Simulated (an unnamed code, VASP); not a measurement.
# AlSi2C2N (twisted h-SiC/h-AlN monolayer on bilayer, 17.90 deg) in two plane-wave programs, part 2 of 2

Wanted: the spread between two codes on one cell, functional and k mesh. The cell is taken from a series of runs on this material, whose earlier steps may have relaxed, scaled, displaced or heated it; both programs get it as it stands.

VASP 6.6.1 and the unnamed code.

So far: Starting point; VASP: single point, PBEsol.

## (3) the unnamed code: single point, PBEsol

Level of this step: the unnamed code beside VASP: Kohn-Sham DFT, plane waves, PBEsol (unnamed code).

The unnamed code runs on its default PAW (the set named soft_2) files.

The same cell, functional, mesh and smearing now go to the unnamed code, which takes its cutoff from its data sets.

Input file input.yaml:

```yaml
crystal:
  lattice:
    - [17.3436, 0.0, 0.0]
    - [-8.6718, 15.02, 0.0]
    - [0.0, 0.0, 18.58]
  atoms:
    - { symbol: Si, position: [0.07592, 0.11845, 0.32384] }
    - { symbol: C, position: [0.11767, 0.04279, 0.32337] }
    - { symbol: Si, position: [0.10797, 0.31228, 0.32338] }
    - { symbol: C, position: [0.15109, 0.23624, 0.32316] }
    - { symbol: Si, position: [0.13992, 0.50545, 0.32304] }
    - { symbol: C, position: [0.18274, 0.42979, 0.32249] }
    - { symbol: Si, position: [0.17171, 0.69861, 0.32355] }
    - { symbol: C, position: [0.21395, 0.62435, 0.32172] }
    - { symbol: Si, position: [0.20531, 0.89334, 0.3224] }
    - { symbol: C, position: [0.24793, 0.81798, 0.3227] }
    - { symbol: Si, position: [0.23763, 0.08654, 0.3229] }
    - { symbol: C, position: [0.27891, 0.01057, 0.32347] }
    - { symbol: Si, position: [0.2692, 0.27942, 0.32223] }
    - { symbol: C, position: [0.31345, 0.20526, 0.32327] }
    - { symbol: Si, position: [0.30138, 0.47203, 0.32385] }
    - { symbol: C, position: [0.34371, 0.39764, 0.3234] }
    - { symbol: Si, position: [0.33306, 0.6666, 0.32184] }
    - { symbol: C, position: [0.37629, 0.59173, 0.32336] }
    - { symbol: Si, position: [0.36591, 0.86077, 0.32214] }
    - { symbol: C, position: [0.40885, 0.7852, 0.32204] }
    - { symbol: Si, position: [0.39757, 0.05447, 0.32217] }
    - { symbol: C, position: [0.44082, 0.97847, 0.32387] }
    - { symbol: Si, position: [0.42968, 0.24612, 0.32302] }
    - { symbol: C, position: [0.47249, 0.17201, 0.32353] }
    - { symbol: Si, position: [0.46201, 0.44035, 0.32266] }
    - { symbol: C, position: [0.50478, 0.36526, 0.3224] }
    - { symbol: Si, position: [0.4955, 0.63498, 0.32354] }
    - { symbol: C, position: [0.53807, 0.55942, 0.32245] }
    - { symbol: Si, position: [0.52655, 0.82737, 0.3222] }
    - { symbol: C, position: [0.56902, 0.75289, 0.32322] }
    - { symbol: Si, position: [0.55895, 0.02215, 0.32271] }
    - { symbol: C, position: [0.6022, 0.94617, 0.32374] }
    - { symbol: Si, position: [0.59047, 0.21401, 0.32215] }
    - { symbol: C, position: [0.63348, 0.13976, 0.32365] }
    - { symbol: Si, position: [0.62467, 0.40942, 0.32252] }
    - { symbol: C, position: [0.66631, 0.3331, 0.32176] }
    - { symbol: Si, position: [0.656, 0.60224, 0.32299] }
    - { symbol: C, position: [0.69934, 0.52792, 0.3229] }
    - { symbol: Si, position: [0.68758, 0.79527, 0.3238] }
    - { symbol: C, position: [0.73146, 0.72019, 0.32254] }
    - { symbol: Si, position: [0.72011, 0.9896, 0.32285] }
    - { symbol: C, position: [0.76346, 0.91493, 0.32315] }
    - { symbol: Si, position: [0.75223, 0.18215, 0.32364] }
    - { symbol: C, position: [0.7953, 0.10605, 0.32298] }
    - { symbol: Si, position: [0.78436, 0.3759, 0.32341] }
    - { symbol: C, position: [0.82743, 0.30154, 0.32259] }
    - { symbol: Si, position: [0.81765, 0.57069, 0.32259] }
    - { symbol: C, position: [0.8599, 0.49345, 0.32259] }
    - { symbol: Si, position: [0.84927, 0.76317, 0.3227] }
    - { symbol: C, position: [0.89193, 0.68801, 0.32273] }
    - { symbol: Si, position: [0.88, 0.95613, 0.32254] }
    - { symbol: C, position: [0.92517, 0.88092, 0.32181] }
    - { symbol: Si, position: [0.91358, 0.1508, 0.32271] }
    - { symbol: C, position: [0.95699, 0.07568, 0.32445] }
    - { symbol: Si, position: [0.94679, 0.34465, 0.32311] }
    - { symbol: C, position: [0.98923, 0.26949, 0.3229] }
    - { symbol: Si, position: [0.97848, 0.53705, 0.32233] }
    - { symbol: C, position: [0.02169, 0.46323, 0.3234] }
    - { symbol: Si, position: [0.0104, 0.73152, 0.32254] }
    - { symbol: C, position: [0.05339, 0.65528, 0.32202] }
    - { symbol: Si, position: [0.04246, 0.92457, 0.32253] }
    - { symbol: C, position: [0.08611, 0.84913, 0.3223] }
    - { symbol: Si, position: [0.14999, 0.23598, 0.49557] }
    - { symbol: C, position: [0.19276, 0.16048, 0.4944] }
    - { symbol: Si, position: [0.18231, 0.43038, 0.49434] }
    - { symbol: C, position: [0.22642, 0.35554, 0.49436] }
    - { symbol: Si, position: [0.21372, 0.62268, 0.49502] }
    - { symbol: C, position: [0.25741, 0.54896, 0.49545] }
    - { symbol: Si, position: [0.24758, 0.81678, 0.49451] }
    - { symbol: C, position: [0.29102, 0.7425, 0.49374] }
    - { symbol: Si, position: [0.28113, 0.0112, 0.4949] }
    - { symbol: C, position: [0.32219, 0.93401, 0.49512] }
    - { symbol: Si, position: [0.31137, 0.20446, 0.49381] }
    - { symbol: C, position: [0.35403, 0.12785, 0.49464] }
    - { symbol: Si, position: [0.34334, 0.39732, 0.49535] }
    - { symbol: C, position: [0.38654, 0.32195, 0.4943] }
    - { symbol: Si, position: [0.37732, 0.59038, 0.494] }
    - { symbol: C, position: [0.42001, 0.51611, 0.49485] }
    - { symbol: Si, position: [0.40851, 0.7849, 0.49432] }
    - { symbol: C, position: [0.45111, 0.70822, 0.49438] }
    - { symbol: Si, position: [0.44054, 0.97841, 0.4943] }
    - { symbol: C, position: [0.48364, 0.90337, 0.49403] }
    - { symbol: Si, position: [0.47403, 0.17259, 0.49425] }
    - { symbol: C, position: [0.51632, 0.09704, 0.49495] }
    - { symbol: Si, position: [0.50532, 0.36508, 0.49474] }
    - { symbol: C, position: [0.54876, 0.29079, 0.49482] }
    - { symbol: Si, position: [0.53818, 0.55839, 0.49577] }
    - { symbol: C, position: [0.58082, 0.48298, 0.49546] }
    - { symbol: Si, position: [0.56986, 0.75274, 0.49477] }
    - { symbol: C, position: [0.61236, 0.67738, 0.49486] }
    - { symbol: Si, position: [0.60201, 0.94624, 0.49327] }
    - { symbol: C, position: [0.645, 0.87047, 0.49509] }
    - { symbol: Si, position: [0.63418, 0.13998, 0.49555] }
    - { symbol: C, position: [0.67564, 0.06309, 0.49377] }
    - { symbol: Si, position: [0.66634, 0.33385, 0.49523] }
    - { symbol: C, position: [0.70962, 0.25756, 0.49446] }
    - { symbol: Si, position: [0.69836, 0.52713, 0.49469] }
    - { symbol: C, position: [0.74269, 0.45123, 0.49468] }
    - { symbol: Si, position: [0.73036, 0.71974, 0.49397] }
    - { symbol: C, position: [0.77302, 0.64433, 0.49432] }
    - { symbol: Si, position: [0.76309, 0.91375, 0.49392] }
    - { symbol: C, position: [0.80671, 0.83888, 0.49505] }
    - { symbol: Si, position: [0.79558, 0.10708, 0.49482] }
    - { symbol: C, position: [0.8383, 0.03186, 0.49516] }
    - { symbol: Si, position: [0.82695, 0.30032, 0.49455] }
    - { symbol: C, position: [0.8711, 0.22607, 0.4955] }
    - { symbol: Si, position: [0.86149, 0.49597, 0.49356] }
    - { symbol: C, position: [0.90268, 0.41876, 0.49452] }
    - { symbol: Si, position: [0.89283, 0.68911, 0.49474] }
    - { symbol: C, position: [0.93522, 0.61333, 0.49456] }
    - { symbol: Si, position: [0.92438, 0.881, 0.49522] }
    - { symbol: C, position: [0.96695, 0.80579, 0.49381] }
    - { symbol: Si, position: [0.95689, 0.0748, 0.49472] }
    - { symbol: C, position: [0.00048, 0.0001, 0.49456] }
    - { symbol: Si, position: [0.99075, 0.27046, 0.49527] }
    - { symbol: C, position: [0.0311, 0.19415, 0.49441] }
    - { symbol: Si, position: [0.02107, 0.46288, 0.49396] }
    - { symbol: C, position: [0.06478, 0.38692, 0.49413] }
    - { symbol: Si, position: [0.05353, 0.65567, 0.4941] }
    - { symbol: C, position: [0.09542, 0.58055, 0.49565] }
    - { symbol: Si, position: [0.08567, 0.84965, 0.49464] }
    - { symbol: C, position: [0.12857, 0.77408, 0.49532] }
    - { symbol: Si, position: [0.11886, 0.04305, 0.49505] }
    - { symbol: C, position: [0.16021, 0.96628, 0.49468] }
    - { symbol: Al, position: [0.85036, 0.08557, 0.67634] }
    - { symbol: "N", position: [0.89208, 0.20346, 0.67716] }
    - { symbol: Al, position: [0.81722, 0.24845, 0.67684] }
    - { symbol: "N", position: [0.86027, 0.36564, 0.67778] }
    - { symbol: Al, position: [0.65599, 0.05423, 0.67738] }
    - { symbol: "N", position: [0.69889, 0.17275, 0.67644] }
    - { symbol: Al, position: [0.78504, 0.40859, 0.67631] }
    - { symbol: "N", position: [0.82719, 0.52618, 0.67712] }
    - { symbol: Al, position: [0.62355, 0.21556, 0.6769] }
    - { symbol: "N", position: [0.66652, 0.33274, 0.67642] }
    - { symbol: Al, position: [0.46226, 0.02082, 0.67686] }
    - { symbol: "N", position: [0.50449, 0.13849, 0.6772] }
    - { symbol: Al, position: [0.75304, 0.56992, 0.67712] }
    - { symbol: "N", position: [0.79518, 0.6885, 0.67752] }
    - { symbol: Al, position: [0.59169, 0.37719, 0.67703] }
    - { symbol: "N", position: [0.63447, 0.49413, 0.67636] }
    - { symbol: Al, position: [0.43007, 0.18219, 0.67658] }
    - { symbol: "N", position: [0.47217, 0.29979, 0.6763] }
    - { symbol: Al, position: [0.26816, 0.98912, 0.67748] }
    - { symbol: "N", position: [0.31115, 0.10646, 0.67606] }
    - { symbol: Al, position: [0.72029, 0.732, 0.67713] }
    - { symbol: "N", position: [0.76476, 0.85104, 0.67748] }
    - { symbol: Al, position: [0.55861, 0.53591, 0.6775] }
    - { symbol: "N", position: [0.60179, 0.65527, 0.67684] }
    - { symbol: Al, position: [0.39746, 0.34405, 0.6766] }
    - { symbol: "N", position: [0.4419, 0.46291, 0.67697] }
    - { symbol: Al, position: [0.23627, 0.15081, 0.67705] }
    - { symbol: "N", position: [0.27941, 0.26935, 0.67758] }
    - { symbol: Al, position: [0.07642, 0.95844, 0.67639] }
    - { symbol: "N", position: [0.11871, 0.07473, 0.67679] }
    - { symbol: Al, position: [0.68884, 0.89287, 0.67711] }
    - { symbol: "N", position: [0.73057, 0.01058, 0.67785] }
    - { symbol: Al, position: [0.52691, 0.69859, 0.67679] }
    - { symbol: "N", position: [0.56958, 0.81711, 0.6765] }
    - { symbol: Al, position: [0.36541, 0.50541, 0.6768] }
    - { symbol: "N", position: [0.40848, 0.62209, 0.67699] }
    - { symbol: Al, position: [0.20423, 0.31084, 0.67688] }
    - { symbol: "N", position: [0.24728, 0.43035, 0.67695] }
    - { symbol: Al, position: [0.04263, 0.11733, 0.67655] }
    - { symbol: "N", position: [0.08604, 0.23648, 0.67649] }
    - { symbol: Al, position: [0.88277, 0.92603, 0.67716] }
    - { symbol: "N", position: [0.9238, 0.04256, 0.67662] }
    - { symbol: Al, position: [0.49494, 0.86044, 0.6776] }
    - { symbol: "N", position: [0.53801, 0.97946, 0.67706] }
    - { symbol: Al, position: [0.3331, 0.66716, 0.67719] }
    - { symbol: "N", position: [0.37699, 0.78439, 0.6774] }
    - { symbol: Al, position: [0.17229, 0.47356, 0.67695] }
    - { symbol: "N", position: [0.21553, 0.591, 0.67664] }
    - { symbol: Al, position: [0.01079, 0.28035, 0.67693] }
    - { symbol: "N", position: [0.05402, 0.39774, 0.67634] }
    - { symbol: Al, position: [0.30017, 0.82792, 0.67764] }
    - { symbol: "N", position: [0.34453, 0.94606, 0.67692] }
    - { symbol: Al, position: [0.14017, 0.63454, 0.67681] }
    - { symbol: "N", position: [0.18256, 0.75232, 0.67744] }
    - { symbol: Al, position: [0.97838, 0.44074, 0.67677] }
    - { symbol: "N", position: [0.02009, 0.55919, 0.67733] }
    - { symbol: Al, position: [0.1089, 0.79625, 0.67726] }
    - { symbol: "N", position: [0.15161, 0.91364, 0.67695] }
    - { symbol: Al, position: [0.94663, 0.60208, 0.67666] }
    - { symbol: "N", position: [0.98874, 0.71953, 0.67671] }
    - { symbol: Al, position: [0.9132, 0.7631, 0.6775] }
    - { symbol: "N", position: [0.95671, 0.88226, 0.67673] }
kpoints:
  mp_grid: { grid: [1, 1, 1] }
hamiltonian:
  xc: pbesol
scf:
  occupations: { method: gaussian, width: 0.025 }
output:
  forces: true
  populations: intrinsic
  dos:
    method: { smearing: { sigma: 0.15 } }
    de: 0.1
    projected:
      site_lists:
        Al: [Al]
        C: [C]
        "N": ["N"]
        Si: [Si]
        layer_1: [0, 1, 2, 3, 4, 5, 6, 7, 8, 9, 10, 11, 12, 13, 14, 15, 16, 17, 18, 19, 20, 21, 22, 23, 24, 25, 26, 27, 28, 29, 30, 31, 32, 33, 34, 35, 36, 37, 38, 39, 40, 41, 42, 43, 44, 45, 46, 47, 48, 49, 50, 51, 52, 53, 54, 55, 56, 57, 58, 59, 60, 61]
        layer_2: [62, 63, 64, 65, 66, 67, 68, 69, 70, 71, 72, 73, 74, 75, 76, 77, 78, 79, 80, 81, 82, 83, 84, 85, 86, 87, 88, 89, 90, 91, 92, 93, 94, 95, 96, 97, 98, 99, 100, 101, 102, 103, 104, 105, 106, 107, 108, 109, 110, 111, 112, 113, 114, 115, 116, 117, 118, 119, 120, 121, 122, 123]
        layer_3: [124, 125, 126, 127, 128, 129, 130, 131, 132, 133, 134, 135, 136, 137, 138, 139, 140, 141, 142, 143, 144, 145, 146, 147, 148, 149, 150, 151, 152, 153, 154, 155, 156, 157, 158, 159, 160, 161, 162, 163, 164, 165, 166, 167, 168, 169, 170, 171, 172, 173, 174, 175, 176, 177, 178, 179, 180, 181, 182, 183, 184, 185]
  eigenvalues: true
  write_density: true
  write_potential: true
  volumetric_format: npy
```

The run is started by

```sh
dft run input.yaml --threads 8 --pin off --max-ram 15872MiB --backend cpu --events-out ev --progress --plain --runs-dir out
```

Numbers of over 12 decimals in the logs are rounded to 6 here.

Log:

```text
Engine: dft, aarch64-unknown-linux-gnu
Pseudopotentials: kind: paw
Pseudopotential: Si, paw, valence charge 4, recommended cutoff 420 eV (normal), Si.paw
Pseudopotential: C, paw, valence charge 4, recommended cutoff 420 eV (normal), C.paw
Pseudopotential: Al, paw, valence charge 3, recommended cutoff 420 eV (normal), Al.paw
Pseudopotential: N, paw, valence charge 5, recommended cutoff 420 eV (normal), N.paw
Functional definition: PBEsol
  exchange = pbesol_x
  correlation = pbesol_c
Crystal: 186 atoms, lattice volume = 4840.106 Å³
Basis set: ecut = 420 eV, 94593 PW (Γ), exchange–correlation on 240×240×250 points (8 copies of the dense FFT grid, shifted against one another)
Bands: 558, of which v1, the nominal top of the filled ones, is band 372 counted from 1 (371 counted from 0)
Symmetry: 1 space group operations
Space group: P1 (ITA 1), of the structure as read, at distance tolerance 1.7e-4 Å
k-points: 1
Non-local potential: Si, projectors of the file, l = 0: 2, l = 1: 2, l = 2: 2
Non-local potential: C, projectors of the file, l = 0: 2, l = 1: 2, l = 2: 1
Non-local potential: Al, projectors of the file, l = 0: 2, l = 1: 2, l = 2: 1
Non-local potential: N, projectors of the file, l = 0: 2, l = 1: 2, l = 2: 1
PAW form: soft (Blöchl's): semilocal exchange-correlation on the pseudo side does not see the compensation charge
PAW frozen core: Si, regenerated for the run's functional, and the local potential with it (the file was generated under x = pbe(κ = 0.804, μ = 0.219515), c = pbe(β = 0.066725))
PAW frozen core: C, regenerated for the run's functional, and the local potential with it (the file was generated under x = pbe(κ = 0.804, μ = 0.219515), c = pbe(β = 0.066725))
PAW frozen core: Al, regenerated for the run's functional, and the local potential with it (the file was generated under x = pbe(κ = 0.804, μ = 0.219515), c = pbe(β = 0.066725))
PAW frozen core: N, regenerated for the run's functional, and the local potential with it (the file was generated under x = pbe(κ = 0.804, μ = 0.219515), c = pbe(β = 0.066725))
PAW one-centre angular grid: Si, 110 points (default); XC on 64 Gauss nodes
PAW one-centre angular grid: C, 110 points (default); XC on 64 Gauss nodes
PAW one-centre angular grid: Al, 110 points (default); XC on 64 Gauss nodes
PAW one-centre angular grid: N, 110 points (default); XC on 64 Gauss nodes
Initial density: superposition of atomic densities (neutral atoms: chi_scale 0, normalization atom), corrected by the library's trained network
Initial wavefunctions: pseudopotential atomic-orbital guess
Functional: x = pbesol(κ = 0.804, μ = 0.123457), c = pbesol(β = 0.046)
SCF iter   1: F=—  HF=-81836.051853 eV  |F-HF|=—  |Δ(HF+E_count)|=         —  Δρ=5.05e-3  dr2=1.56e0  ethr=1.77e-3  ⟨swp⟩=9.0  Hψ=3632  notcnv=0  defer=86
preconditioner: auto → Resta (q_TF=auto, 1.997 Å⁻¹)  ε∞=3.0  [insulator: Δε(μ)=1.979 eV  Ē_g=10.282 eV  σ=0.025 eV  W_gap=1.00  n_scr=646 (ndim 8)  ℏωp=14.6 eV  f_vac=0.428  D(μ)=0.00/eV (n_scr^D=0)  ε∞_Penn≈3.0  vacuum switching on, ρ_ref=7.7e-3 e/Å³]
SCF iter   2: F=—  HF=-81835.721881 eV  |F-HF|=—  |Δ(HF+E_count)|=   3.30e-1  Δρ=1.58e-3  dr2=1.51e-1  ethr=2.10e-4  ⟨swp⟩=2.0  Hψ=927  notcnv=0  defer=180
SCF iter   3: F=—  HF=-81835.716616 eV  |F-HF|=—  |Δ(HF+E_count)|=   5.27e-3  Δρ=7.94e-4  dr2=3.85e-2  ethr=2.03e-5  ⟨swp⟩=2.0  Hψ=705  notcnv=0  defer=180
SCF iter   4: F=—  HF=-81835.721654 eV  |F-HF|=—  |Δ(HF+E_count)|=   5.04e-3  Δρ=2.69e-4  dr2=4.71e-3  ethr=5.17e-6  ⟨swp⟩=2.0  Hψ=749  notcnv=0  defer=180
SCF iter   5: F=—  HF=-81835.721229 eV  |F-HF|=—  |Δ(HF+E_count)|=   4.25e-4  Δρ=7.38e-5  dr2=2.45e-4  ethr=6.32e-7  ⟨swp⟩=2.0  Hψ=750  notcnv=0  defer=180
SCF iter   6: F=—  HF=-81835.721324 eV  |F-HF|=—  |Δ(HF+E_count)|=   9.45e-5  Δρ=2.86e-5  dr2=4.45e-5  ethr=3.29e-8  ⟨swp⟩=2.0  Hψ=750  notcnv=0  defer=180
SCF iter   7: F=—  HF=-81835.720309 eV  |F-HF|=—  |Δ(HF+E_count)|=   1.01e-3  Δρ=9.92e-6  dr2=5.09e-6  ethr=5.98e-9  ⟨swp⟩=2.0  Hψ=929  notcnv=0  defer=180
SCF iter   8: F=—  HF=-81835.720311 eV  |F-HF|=—  |Δ(HF+E_count)|=   1.06e-6  Δρ=3.05e-6  dr2=5.95e-7  ethr=6.84e-10  ⟨swp⟩=2.0  Hψ=749  notcnv=0  defer=180
SCF iter   9: F=-81835.720311 eV  HF=-81835.720311 eV  |F-HF|=3.95e-8  |Δ(HF+E_count)|=   2.64e-7  Δρ=9.61e-7  dr2=7.52e-8  ethr=1.34e-11  ⟨swp⟩=26.0  Hψ=6342  notcnv=0
SCF 1 converged in 9 iterations: F = -81835.720311 eV  dr2 = 7.52e-8
  greatest PAW one-centre occupation: 0.791 electrons in one spin orbital (limit 2), on the N atom at site 165 (counted from 0), in its partial waves of l = 0
[...]
--- intrinsic populations: 186 sites ---
  site symbol       q [e]
     0     Si      2.9407
     1      C      5.0313
     2     Si      2.9404
     3      C      5.0340
     4     Si      2.9408
     5      C      5.0349
     6     Si      2.9376
     7      C      5.0362
     8     Si      2.9342
     9      C      5.0329
    10     Si      2.9423
    11      C      5.0441
    12     Si      2.9327
    13      C      5.0434
    14     Si      2.9398
    15      C      5.0437
    16     Si      2.9433
    17      C      5.0256
    18     Si      2.9364
    19      C      5.0343
    20     Si      2.9391
    21      C      5.0347
    22     Si      2.9271
    23      C      5.0484
[...]
178     Al      1.8872
   179      N      6.1351
   180     Al      1.8838
   181      N      6.1362
   182     Al      1.8857
   183      N      6.1289
   184     Al      1.8921
   185      N      6.1249
  spilling = -0.000000 (of n_electrons = 744.000000)
```

The job ended after 91 s (8 threads of Arm Neoverse V1, shared host).

## (4) Side by side

Known differences besides the potentials themselves: the cutoff is 420 eV in the unnamed code and 520 eV in VASP (PREC = Accurate, projectors in real space); the unnamed code makes its cores anew for this functional, VASP keeps those of its PBE data sets. Total energies have different zeros and are not compared.

The two programs side by side:

| quantity | unnamed code | VASP | difference |
| --- | --- | --- | --- |
| gap on the k mesh (eV) | 1.940 | 1.931 | +0.008 |

Forces on 9 of the 186 atoms, those with the largest forces and the largest differences (eV/Å; atoms numbered as in POSCAR):

| atom | unnamed code x, y, z | VASP x, y, z |
| --- | --- | --- |
| Si26 | 0.933, 0.398, 0.146 | 0.941, 0.396, 0.144 |
| Si36 | -0.681, -0.934, -0.205 | -0.685, -0.938, -0.204 |
| Si58 | -0.726, -0.620, -0.269 | -0.730, -0.623, -0.270 |
| C99 | 0.394, 1.022, -0.019 | 0.387, 1.028, -0.014 |
| C124 | 0.523, 0.945, 0.080 | 0.530, 0.954, 0.085 |
| Al139 | 0.170, -1.057, -0.100 | 0.175, -1.072, -0.101 |
| Al154 | -0.730, -0.099, -0.233 | -0.742, -0.103, -0.234 |
| N173 | -0.535, 0.675, 0.087 | -0.541, 0.686, 0.088 |
| N183 | 0.965, -0.121, 0.156 | 0.978, -0.122, 0.156 |

The forces differ by 3.7 meV/Å r.m.s., which is 1.2 % of the r.m.s. force of 0.319 eV/Å (both taken over all components). A gap on the mesh is an upper bound, since the band edges may lie between its points. Where the cell holds vacuum, a pressure given here is an average over it and none of the material.

## (5) What came out

| Quantity | Value |
| --- | --- |
| r.m.s. force difference (single point, PBEsol) | 1.2 % of the r.m.s. force |

What this shows: The r.m.s. force difference is 1.2 % of the r.m.s. force (single point, PBEsol), within the 3 % picked in this series as the mark of a large difference. Such differences can come from data sets, numerical settings and the points named under the comparisons, not from the functional's error against experiment.

[Lines on the potential files, build, host, timing and source positions are cut from VASP's logs without a mark.]

[Logs are printed without paths, hosts, clocks, repeated set-up lines and the standing remarks that a program may print on its own settings, such as how far it seeks lower states.]

[Hosts, paths, dates, database ids (printed as entryN), source tags and the programs' standing remarks are cut or masked in the printed files.]

[VASP runs that did not converge can be left out without a line of their own.]
